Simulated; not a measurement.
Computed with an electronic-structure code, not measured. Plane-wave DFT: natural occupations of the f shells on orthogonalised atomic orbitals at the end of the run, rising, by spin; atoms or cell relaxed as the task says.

```
cell
1.0
     4.0232   -4.0232    0.0000
     4.0232    4.0232    0.0000
     0.0000    0.0000   10.4800
Eu Co As
4 8 8
Direct
  0.0000 0.0000 0.0000
  0.5000 0.0000 0.5000
  0.5000 0.5000 0.0000
  0.0000 0.5000 0.5000
  0.7500 0.2500 0.2500
  0.2500 0.2500 0.7500
  0.2500 0.7500 0.2500
  0.7500 0.7500 0.7500
  0.2500 0.2500 0.2500
  0.7500 0.2500 0.7500
  0.7500 0.7500 0.2500
  0.2500 0.7500 0.7500
  0.0000 0.5000 0.8629
  0.5000 0.5000 0.3629
  0.5000 0.0000 0.8629
  0.0000 0.0000 0.3629
  0.0000 0.5000 0.1371
  0.5000 0.5000 0.6371
  0.5000 0.0000 0.1371
  0.0000 0.0000 0.6371
```

Starting moments (μB): Eu number 1 7.38, Eu number 2 7.38, Eu number 3 7.38, Eu number 4 7.38, Co number 1 0.82, Co number 2 0.82, Co number 3 0.82, Co number 4 0.82, Co number 5 0.82, Co number 6 0.82, Co number 7 0.82, Co number 8 0.82; others 0.

cell charge: 0 e
spin: collinear
scf start: atoms
lower state search: off
functional: PBE
wave cutoff: 420 eV
k mesh: 4, 4, 2
k shift: 0.5, 0.5, 0.5 mesh steps
gaussian smearing: 0.05 eV
task: single point

How are the f shells occupied at the end?



```
shell atom  shell element  shell spin  shell occupation 1 (e)  shell occupation 2 (e)  shell occupation 3 (e)  shell occupation 4 (e)  shell occupation 5 (e)  shell occupation 6 (e)  shell occupation 7 (e)
         1             Eu          up                    0.91                    0.96                    0.96                    0.96                    0.98                    0.99                    0.99
         1             Eu        down                       0                       0                    0.01                    0.01                    0.01                    0.01                    0.01
         2             Eu          up                    0.91                    0.96                    0.96                    0.96                    0.98                    0.99                    0.99
         2             Eu        down                       0                       0                    0.01                    0.01                    0.01                    0.01                    0.01
         3             Eu          up                    0.91                    0.96                    0.96                    0.96                    0.98                    0.99                    0.99
         3             Eu        down                       0                       0                    0.01                    0.01                    0.01                    0.01                    0.01
         4             Eu          up                    0.91                    0.96                    0.96                    0.96                    0.98                    0.99                    0.99
         4             Eu        down                       0                       0                    0.01                    0.01                    0.01                    0.01                    0.01
```

Caveats: 4f shell without a U, which puts 4f levels too near the Fermi level; occupations loosely converged; open f or d shells may hold a state above the lowest.

Wall-clock times: PBE single point (20 atoms), 7.2 s; PBE cell relaxation (2 runs, 5 atoms), 23 to 49 s each. They ran on 8 threads of Intel Xeon 6975P-C (Granite Rapids). Launch command: `dft run input.yaml --threads 8 --pin off --max-ram 14336MiB --backend cpu --events-out ev --progress --plain --runs-dir out`. This isn't a like-for-like benchmark. The hosts were shared, so the times are rough. The program was a development build.
